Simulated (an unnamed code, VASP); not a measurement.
# Cross-check of Si (Sigma5 (310)[001] symmetric tilt boundary in Si) between VASP and the unnamed code, part 2 of 3

One calculation is typed for both programs; each brings its own data sets. How far apart do they land? Of the first pair: The structure shown is the start of the unnamed-code relaxation below; VASP solves that cell, so the two are compared at the walk's first step.

VASP 6.6.1 and the unnamed code.

So far. Step 3 (VASP: single point, PBE, start cell, pair 1): The run ends at a pressure of -0.52 GPa, with forces up to 0.19 eV/Å.

**5. VASP: single point, PBE, pair 2**

Level of this step: PBE; plane waves and PAW (Si) (VASP).

With cell and atoms fixed, the geometry can't cause a difference; cores, projectors, grids and the points listed under the comparison can.

Contents of INCAR:

```
SYSTEM = Si
PREC = Accurate
ENCUT = 400
EDIFF = 1E-06
NELM = 120
ISMEAR = -1
SIGMA = 0.025
LREAL = Auto
ALGO = Normal
GGA = PE
NBANDS = 120
LORBIT = 11
LWAVE = .FALSE.
LCHARG = .FALSE.
ISIF = 2
LASPH = .TRUE.
GGA_COMPAT = .FALSE.
EFERMI = MIDGAP
KPAR = 4
```

Contents of POSCAR:

```
Si
1.0
    5.4690000000      0.0000000000      0.0000000000
    0.0000000000      8.6472500000      0.0000000000
    0.0000000000      0.0000000000     19.2195000000
Si
44
Direct
    0.8750200000      0.5541900000      0.9791900000
    0.8749900000      0.0541900000      0.9791900000
    0.5218800000      0.9116050000      0.0253000000
    0.2281300000      0.4116050000      0.0253000000
    0.0210000000      0.1991600000      0.0728350000
    0.7290100000      0.6991600000      0.0728350000
    0.4835850000      0.5012100000      0.1183400000
    0.2664250000      0.0012100000      0.1183400000
    0.0006200000      0.8000000000      0.1599550000
    0.7493900000      0.3000000000      0.1599550000
    0.5028400000      0.1017500000      0.2090250000
    0.2471700000      0.6017500000      0.2090250000
    0.0028400000      0.3982600000      0.2508650000
    0.7471700000      0.8982600000      0.2508650000
    0.5006200000      0.7000100000      0.2999350000
    0.2493900000      0.2000100000      0.2999350000
    0.9835850000      0.9988000000      0.3415500000
    0.7664250000      0.4988000000      0.3415500000
    0.5210000000      0.3008500000      0.3870550000
    0.2290100000      0.8008500000      0.3870550000
    0.0218800000      0.5884050000      0.4345900000
    0.7281300000      0.0884050000      0.4345900000
    0.3750200000      0.9458200000      0.4807000000
    0.3749900000      0.4458200000      0.4807000000
    0.5222750000      0.4114950000      0.9332100000
    0.2277350000      0.9114950000      0.9332100000
    0.0216750000      0.6993550000      0.8859800000
    0.7283350000      0.1993550000      0.8859800000
    0.4841750000      0.0011550000      0.8405300000
    0.2658350000      0.5011550000      0.8405300000
    0.0004350000      0.2997950000      0.7994750000
    0.7495750000      0.7997950000      0.7994750000
    0.5034950000      0.6018850000      0.7505850000
    0.2465150000      0.1018850000      0.7505850000
    0.0034950000      0.8981250000      0.7093050000
    0.7465150000      0.3981250000      0.7093050000
    0.5004350000      0.2002150000      0.6604150000
    0.2495750000      0.7002150000      0.6604150000
    0.9841750000      0.4988550000      0.6193600000
    0.7658350000      0.9988550000      0.6193600000
    0.5216750000      0.8006550000      0.5739100000
    0.2283350000      0.3006550000      0.5739100000
    0.0222750000      0.0885150000      0.5266800000
    0.7277350000      0.5885150000      0.5266800000
```

Contents of KPOINTS:

```
Automatic mesh
0
Gamma
3 2 1
0 0 0
```

Potentials, in the order of the species: Si (PBE family, release 64).

Launch:

```
> mpirun -np 8 vasp_std
```

Numbers of over 12 decimals in the logs are rounded to 6 here.

The program printed:

```text
[banner, memory and clock lines left out]
running    8 mpi-ranks, on    1 nodes
[...]
[... a notice as in an earlier step ...]

 LDA part: xc-table for (Slater+PW92), standard interpolation
 POSCAR, INCAR and KPOINTS ok, starting setup
[...]
entering main loop
       N       E                     dE             d eps       ncg     rms          rms(c)
DAV:   1     0.371882269365E+03    0.37188E+03   -0.56792E+04   960   0.980E+02
DAV:   2    -0.200898708655E+03   -0.57278E+03   -0.53876E+03  1144   0.162E+02
DAV:   3    -0.238785207459E+03   -0.37886E+02   -0.37187E+02  1200   0.377E+01
DAV:   4    -0.239816855167E+03   -0.10316E+01   -0.10229E+01  1192   0.742E+00
[...]
DAV:  14    -0.235943842440E+03   -0.43458E-05   -0.69614E-06  1208   0.637E-03    0.131E-02
DAV:  15    -0.235943844355E+03   -0.19158E-05   -0.24350E-06   792   0.364E-03    0.564E-03
DAV:  16    -0.235943844554E+03   -0.19908E-06   -0.12407E-06   624   0.225E-03
   1 F= -.23594384E+03 E0= -.23594384E+03  d E =-.212055E-07
```

OUTCAR, selected parts (step 5):

```text
  Total      -11.6777515      4.9801073     -2.2263976      0.0000000     -0.0875212      0.0000000
  in kB      -20.5845695      8.7785190     -3.9245086      0.0000000     -0.1542750      0.0000000
  external PRESSURE =      -5.2435197 kB  Pullay stress =       0.0000000 kB

 POSITION                                       TOTAL-FORCE (eV/Angst)
 -----------------------------------------------------------------------------------
      4.78548      4.79222     18.81954         0.004610      0.063191      0.046011
      4.78532      0.46859     18.81954        -0.004610      0.063191      0.046011
      2.85416      7.88288      0.48625         0.015114     -0.048314     -0.075745
      1.24764      3.55925      0.48625        -0.015114     -0.048314     -0.075745
      0.11485      1.72219      1.39985        -0.039038     -0.092065      0.045243
      3.98696      6.04581      1.39985         0.039038     -0.092065      0.045243
      2.64473      4.33409      2.27444        -0.071650      0.165084      0.044289
      1.45708      0.01046      2.27444         0.071650      0.165084      0.044289
      0.00339      6.91780      3.07426         0.080460     -0.039125     -0.113340
      4.09841      2.59417      3.07426        -0.080460     -0.039125     -0.113340
      2.75003      0.87986      4.01736        -0.005496     -0.128917      0.092028
      1.35177      5.20348      4.01736         0.005496     -0.128917      0.092028
      0.01553      3.44385      4.82150        -0.005496      0.128917     -0.092028
      4.08627      7.76748      4.82150         0.005496      0.128917     -0.092028
[...]
-----------------------------------------------------------------------------------
    total drift:                                0.000000      0.000001      0.000004

  FREE ENERGIE OF THE ION-ELECTRON SYSTEM (eV)
  ---------------------------------------------------
  free  energy   TOTEN  =      -235.9438445545 eV

  energy  without entropy=     -235.9438445333  energy(sigma->0) =     -235.94384454

[... 2 parts as in an earlier step ...]

[... 1 further part left out ...]
[key lines of the parts left out:]
E-fermi :   5.5905
```

The run ends at a pressure of -0.52 GPa, with forces up to 0.19 eV/Å.

**6. The unnamed code: single point, PBE, pair 2**

The same cell, functional, mesh and smearing now go to the unnamed code, which takes its cutoff from its data sets.

The cell is taken from a series of runs on this material, whose earlier steps may have relaxed, scaled, displaced or heated it; both programs get it as it stands.

Contents of input.yaml:

```yaml
crystal:
  lattice:
    - [5.469, 0.0, 0.0]
    - [0.0, 8.64725, 0.0]
    - [0.0, 0.0, 19.2195]
  atoms:
    - { symbol: Si, position: [0.87502, 0.55419, 0.97919] }
    - { symbol: Si, position: [0.87498, 0.05419, 0.97919] }
    - { symbol: Si, position: [0.52187, 0.9116, 0.0253] }
    - { symbol: Si, position: [0.22813, 0.4116, 0.0253] }
    - { symbol: Si, position: [0.02099, 0.19915, 0.07284] }
    - { symbol: Si, position: [0.72901, 0.69915, 0.07284] }
    - { symbol: Si, position: [0.48358, 0.5012, 0.11834] }
    - { symbol: Si, position: [0.26642, 0.0012, 0.11834] }
    - { symbol: Si, position: [0.00062, 0.79999, 0.15996] }
    - { symbol: Si, position: [0.74938, 0.29999, 0.15996] }
    - { symbol: Si, position: [0.50283, 0.10174, 0.20903] }
    - { symbol: Si, position: [0.24717, 0.60174, 0.20903] }
    - { symbol: Si, position: [0.00284, 0.39825, 0.25087] }
    - { symbol: Si, position: [0.74716, 0.89825, 0.25087] }
    - { symbol: Si, position: [0.50061, 0.7, 0.29994] }
    - { symbol: Si, position: [0.24939, 0.2, 0.29994] }
    - { symbol: Si, position: [0.98358, 0.99879, 0.34155] }
    - { symbol: Si, position: [0.76642, 0.49879, 0.34155] }
    - { symbol: Si, position: [0.521, 0.30084, 0.38706] }
    - { symbol: Si, position: [0.229, 0.80084, 0.38706] }
    - { symbol: Si, position: [0.02188, 0.5884, 0.43459] }
    - { symbol: Si, position: [0.72812, 0.0884, 0.43459] }
    - { symbol: Si, position: [0.37501, 0.94582, 0.4807] }
    - { symbol: Si, position: [0.37499, 0.44582, 0.4807] }
    - { symbol: Si, position: [0.52227, 0.41149, 0.93321] }
    - { symbol: Si, position: [0.22773, 0.91149, 0.93321] }
    - { symbol: Si, position: [0.02167, 0.69935, 0.88598] }
    - { symbol: Si, position: [0.72833, 0.19935, 0.88598] }
    - { symbol: Si, position: [0.48417, 0.00115, 0.84053] }
    - { symbol: Si, position: [0.26583, 0.50115, 0.84053] }
    - { symbol: Si, position: [0.00043, 0.29979, 0.79947] }
    - { symbol: Si, position: [0.74957, 0.79979, 0.79947] }
    - { symbol: Si, position: [0.50349, 0.60188, 0.75058] }
    - { symbol: Si, position: [0.24651, 0.10188, 0.75058] }
    - { symbol: Si, position: [0.00349, 0.89812, 0.7093] }
    - { symbol: Si, position: [0.74651, 0.39812, 0.7093] }
    - { symbol: Si, position: [0.50043, 0.20021, 0.66041] }
    - { symbol: Si, position: [0.24957, 0.70021, 0.66041] }
    - { symbol: Si, position: [0.98417, 0.49885, 0.61936] }
    - { symbol: Si, position: [0.76583, 0.99885, 0.61936] }
    - { symbol: Si, position: [0.52167, 0.80065, 0.57391] }
    - { symbol: Si, position: [0.22833, 0.30065, 0.57391] }
    - { symbol: Si, position: [0.02227, 0.08851, 0.52668] }
    - { symbol: Si, position: [0.72773, 0.58851, 0.52668] }
kpoints:
  mp_grid: { grid: [3, 2, 1] }
hamiltonian:
  xc: pbe
scf:
  occupations: { method: fermi_dirac, width: 0.025 }
output:
  forces: true
```

Launch:

```
> dft run input.yaml --threads 4 --pin off --max-ram 8192MiB --backend cpu --events-out ev --progress --plain --runs-dir out
```

The program printed:

```text
[...]
Crystal: 44 atoms, lattice volume = 908.925 Å³
Basis set: ecut = 420 eV, 17763 PW (Γ), exchange–correlation on 80×120×270 points (8 copies of the dense FFT grid, shifted against one another)
Bands: 132, of which v1, the nominal top of the filled ones, is band 88 counted from 1 (87 counted from 0)
Symmetry: 4 space group operations
[...]
k-points: 4 of 6
[...]
atom   5  Si    -0.03944087    -0.09248517     0.04577039
  atom   6  Si     0.03944087    -0.09248517     0.04577039
  atom   7  Si    -0.07325588     0.16217308     0.04322068
  atom   8  Si     0.07325588     0.16217308     0.04322068
[...]
atom  41  Si    -0.06547753     0.11959548     0.03210436
  atom  42  Si     0.06547753     0.11959548     0.03210436
  atom  43  Si    -0.02750591     0.00428913    -0.12787312
  atom  44  Si     0.02750591     0.00428913    -0.12787312
  max |Σ_I F_I| component: 1.67e-16 eV/Å
[key lines of the parts left out:]
SCF converged after 6 iterations
Free energy (F): -27972.889799 eV
Fermi energy:    5.980808 eV
```

Wall time 8 s (4 threads of Arm Neoverse V2, shared host); peak memory 2.8 GiB.

**7. Differences**

Compared:

| quantity | unnamed code | VASP | difference |
| --- | --- | --- | --- |
| gap on the k mesh (eV) | 0.829 | 0.828 | +0.001 |

Forces on 10 of the 44 atoms, those with the largest forces and the largest differences (eV/Å; atoms numbered as in POSCAR):

| atom | unnamed code x, y, z | VASP x, y, z |
| --- | --- | --- |
| Si1 | 0.004, 0.059, 0.046 | 0.005, 0.063, 0.046 |
| Si2 | -0.004, 0.059, 0.046 | -0.005, 0.063, 0.046 |
| Si7 | -0.073, 0.162, 0.043 | -0.072, 0.165, 0.044 |
| Si8 | 0.073, 0.162, 0.043 | 0.072, 0.165, 0.044 |
| Si17 | -0.073, -0.162, -0.043 | -0.072, -0.165, -0.044 |
| Si18 | 0.073, -0.162, -0.043 | 0.072, -0.165, -0.044 |
| Si24 | -0.004, -0.059, -0.046 | -0.005, -0.063, -0.046 |
| Si29 | -0.088, 0.154, 0.006 | -0.086, 0.157, 0.005 |
| Si30 | 0.088, 0.154, 0.006 | 0.086, 0.157, 0.005 |
| Si40 | 0.088, -0.154, -0.006 | 0.086, -0.157, -0.005 |

The forces differ by 1.6 meV/Å r.m.s., which is 2.0 % of the r.m.s. force of 0.082 eV/Å (both taken over all components). A gap on the mesh is an upper bound, since the band edges may lie between its points.

**8. VASP: single point, PBE, pair 3**

A single point takes one fixed geometry, so differences don't come from the geometry; what else differs is listed under the comparison.

Changes to INCAR since step 5:

```diff
@@ -2,3 +2,3 @@
 PREC = Accurate
-ENCUT = 400
+ENCUT = 500
 EDIFF = 1E-06
@@ -18,2 +18,2 @@
 EFERMI = MIDGAP
-KPAR = 4
+KPAR = 8
```

Contents of POSCAR:

```
Si
1.0
    5.4690000000      0.0000000000      0.0000000000
    0.0000000000      8.6472500000      0.0000000000
    0.0000000000      0.0000000000     19.2195000000
Si
44
Direct
    0.8749300000      0.5532900000      0.9799500000
    0.8750700000      0.0532900000      0.9799500000
    0.5244000000      0.9096900000      0.0253200000
    0.2256000000      0.4096900000      0.0253200000
    0.0180900000      0.1976500000      0.0737800000
    0.7319100000      0.6976500000      0.0737800000
    0.4788900000      0.5033500000      0.1184300000
    0.2711100000      0.0033500000      0.1184300000
    0.0083700000      0.7995800000      0.1591400000
    0.7416300000      0.2995800000      0.1591400000
    0.4999800000      0.1013200000      0.2108200000
    0.2500200000      0.6013200000      0.2108200000
    0.9999800000      0.3986800000      0.2490700000
    0.7500200000      0.8986800000      0.2490700000
    0.5083700000      0.7004200000      0.3007500000
    0.2416300000      0.2004200000      0.3007500000
    0.9788900000      0.9966500000      0.3414600000
    0.7711100000      0.4966500000      0.3414600000
    0.5180900000      0.3023500000      0.3861100000
    0.2319100000      0.8023500000      0.3861100000
    0.0244000000      0.5903100000      0.4345700000
    0.7256000000      0.0903100000      0.4345700000
    0.3749300000      0.9467100000      0.4799400000
    0.3750700000      0.4467100000      0.4799400000
    0.5243000000      0.4096600000      0.9345600000
    0.2257000000      0.9096600000      0.9345600000
    0.0181100000      0.6976300000      0.8861250000
    0.7318900000      0.1976300000      0.8861250000
    0.4789800000      0.0033200000      0.8414500000
    0.2710200000      0.5033200000      0.8414500000
    0.0083100000      0.2995500000      0.8007500000
    0.7416900000      0.7995500000      0.8007500000
    0.5000300000      0.6013400000      0.7490700000
    0.2499700000      0.1013400000      0.7490700000
    0.0000300000      0.8986600000      0.7108200000
    0.7499700000      0.3986600000      0.7108200000
    0.5083100000      0.2004500000      0.6591400000
    0.2416900000      0.7004500000      0.6591400000
    0.9789800000      0.4966800000      0.6184400000
    0.7710200000      0.9966800000      0.6184400000
    0.5181100000      0.8023700000      0.5737650000
    0.2318900000      0.3023700000      0.5737650000
    0.0243000000      0.0903400000      0.5253300000
    0.7257000000      0.5903400000      0.5253300000
```

Contents of KPOINTS:

```
Automatic mesh
0
Gamma
5 3 2
0 0 0
```

Launch:

```
> mpirun -np 8 vasp_std
```

The program printed:

```text
[banner, memory and clock lines left out]
running    8 mpi-ranks, on    1 nodes
[...]
[... a notice as in an earlier step ...]

 LDA part: xc-table for (Slater+PW92), standard interpolation
 POSCAR, INCAR and KPOINTS ok, starting setup
[...]
entering main loop
       N       E                     dE             d eps       ncg     rms          rms(c)
DAV:   1     0.436871569454E+03    0.43687E+03   -0.65040E+04  2880   0.117E+03
DAV:   2    -0.194591182081E+03   -0.63146E+03   -0.59442E+03  3424   0.175E+02
DAV:   3    -0.238843923030E+03   -0.44253E+02   -0.43489E+02  3576   0.407E+01
DAV:   4    -0.239922991171E+03   -0.10791E+01   -0.10712E+01  3568   0.774E+00
[...]
DAV:  14    -0.236072238885E+03   -0.56705E-05   -0.88182E-06  3624   0.721E-03    0.182E-02
DAV:  15    -0.236072240624E+03   -0.17387E-05   -0.47425E-06  3184   0.507E-03    0.693E-03
DAV:  16    -0.236072240430E+03    0.19418E-06   -0.10231E-06  1872   0.208E-03
   1 F= -.23607224E+03 E0= -.23607224E+03  d E =-.483638E-07
```

(Continued in part 3 of 3.)

[Lines on the potential files, build, host, timing and source positions are cut from VASP's logs without a mark.]

[Logs are printed without paths, hosts, clocks, repeated set-up lines and the standing remarks that a program may print on its own settings, such as how far it seeks lower states.]

[Hosts, paths, dates, database ids (printed as entryN), source tags and the programs' standing remarks are cut or masked in the printed files.]

[VASP runs that did not converge can be left out without a line of their own.]
